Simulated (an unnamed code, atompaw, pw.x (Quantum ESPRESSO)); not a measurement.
# From atom to crystal: PAW (atompaw) potential for H (Z = 1)

```
Element                 : H (Z = 1)
Generator               : atompaw 4.2.0.5
Type                    : PAW
Functional              : PBEsol
Relativity              : scalar-relativistic
Frozen core             : none
Valence charge          : 1
Reference configuration : 1s1
Partial waves           : 1s (bound): rc 0.95 bohr; 1s channel at 0.55 Ry: rc 0.95 bohr; 2p channel at 0.3 Ry: rc 0.95 bohr
Local potential         : bessel scheme, radius 0.70 bohr
Core correction         : none
Augmentation charge     : sinc compensation charge, radius 0.85 bohr; PAW radius 0.95 bohr; waves and projectors: custom polynom2 7 10 vanderbiltortho
```

Atomic tests: cutoffs needed: 12 Ry and 21 Ry (the cutoffs (Ry, on a coarse ladder) from which the occupation-weighted sum of valence levels, in a spherical-Bessel basis at the reference potential, stays within 10 and 1 mRy of its value at 400 Ry); ghost test: no extra level below or beside the all-electron valence levels (s, p, d, f tested) (spherical-Bessel basis up to 400 Ry, 20 bohr box); lowest eigenvalue of the overlap operator: 0.96 (s channel).

Crystal test: bcc H in pw.x 7.5, no spin, 18³ k-points, Fermi–Dirac smearing 0.01 Ry, cutoffs 40/400 Ry. The reference is all-electron LAPW (unnamed code) with the same functional, mesh and smearing; V0 and B0 come from Birch–Murnaghan fits to the pressures at five volumes. Errors are pseudo minus all-electron; Δ is the rms difference of the E(V) curves that follow from these fits, minima aligned, over ±6 % about the mean V0. Mesh and smearing are coarse, so the numbers serve the comparison and aren't converged zero-temperature values; the lattice is a test structure that the element need not adopt.

```
V (Å³/atom)  P all-electron (GPa)  P pseudo (GPa)
      2.828                  3.50            3.79
      2.903                  0.38            0.65
      2.977                 -2.42           -2.17
      3.051                 -4.93           -4.70
      3.126                 -7.19           -6.97
```

All-electron: a0 = 1.799 Å (V0 = 2.91 Å³/atom), B0 = 114.0 GPa.

Pseudopotential: mean pressure error (GPa): +0.25; a0 (Å): 1.801; a0 error (%): +0.08; B0 error (%): -0.1; Δ (meV/atom): 0.2.

Problem. At the middle volume, how do free energy and pressure move when the wave cutoff is lowered (ecutrho held at 400 Ry)?

Solution.

```tsv
cutoff (Ry)	shift of F (meV/atom)	shift of P (GPa)
18	+19.4	-3.96
24	+2.3	-0.72
32	+0.2	+0.06
```

Input at the middle volume:

```
&control
  calculation='scf', prefix='x', pseudo_dir='./', outdir='./tmp', tstress=.true., disk_io='none'
/
&system
  ibrav=0, nat=1, ntyp=1, ecutwfc=40, ecutrho=400, nbnd=7,
  occupations='smearing', smearing='fd', degauss=0.01
/
&electrons
  conv_thr=1e-09, mixing_beta=0.4, electron_maxstep=70
/
ATOMIC_SPECIES
H 1.0 H.UPF
CELL_PARAMETERS angstrom
  -0.90623246 0.90623246 0.90623246
  0.90623246 -0.90623246 0.90623246
  0.90623246 0.90623246 -0.90623246
ATOMIC_POSITIONS crystal
H 0.0000 0.0000 0.0000
K_POINTS automatic
18 18 18 0 0 0
```

```bash
pw.x < H.scf.in > H.scf.out
```

Lines of the output:

```
Message from routine setup:
     using ibrav=0 with symmetry is DISCOURAGED, use correct ibrav instead
     lattice parameter (alat)  =       2.9662  a.u.
     unit-cell volume          =      20.0898 (a.u.)^3
     number of electrons       =         1.00
     number of Kohn-Sham states=            7
     kinetic-energy cutoff     =      40.0000  Ry
     charge density cutoff     =     400.0000  Ry
     scf convergence threshold =      1.0E-09
     Exchange-correlation= SLA PW PSX PSC
     number of k points=   195  Fermi-Dirac smearing, width (Ry)=  0.0100
     iteration #  1     ecut=    40.00 Ry     beta= 0.40
     total energy              =      -1.07037548 Ry
     estimated scf accuracy    <       0.00000144 Ry
     iteration #  2     ecut=    40.00 Ry     beta= 0.40
     total energy              =      -1.07038588 Ry
     estimated scf accuracy    <       0.00000053 Ry
     iteration #  3     ecut=    40.00 Ry     beta= 0.40
     the Fermi energy is     3.8171 ev
!    total energy              =      -1.07038628 Ry
     estimated scf accuracy    <          4.1E-10 Ry
     smearing contrib. (-TS)   =      -0.00043763 Ry
     The total energy is F=E-TS. E is the sum of the following terms:
     one-electron contribution =       0.63636117 Ry
     hartree contribution      =       0.01725451 Ry
     xc contribution           =      -0.66100495 Ry
     ewald contribution        =      -1.06253058 Ry
     one-center paw contrib.   =      -0.00002879 Ry
     convergence has been achieved in   3 iterations
          total   stress  (Ry/bohr**3)                   (kbar)     P=      -21.65
     Message from routine punch:
     Nothing written, as per user request (disk_io='none')
```

The run at the middle volume (195 k-points, 3 iterations) took about 1.8 s on one core of a shared host (Intel(R) Xeon(R) Platinum 8259CL CPU @ 2.50GHz, 96 threads, 755 GiB, load 29).
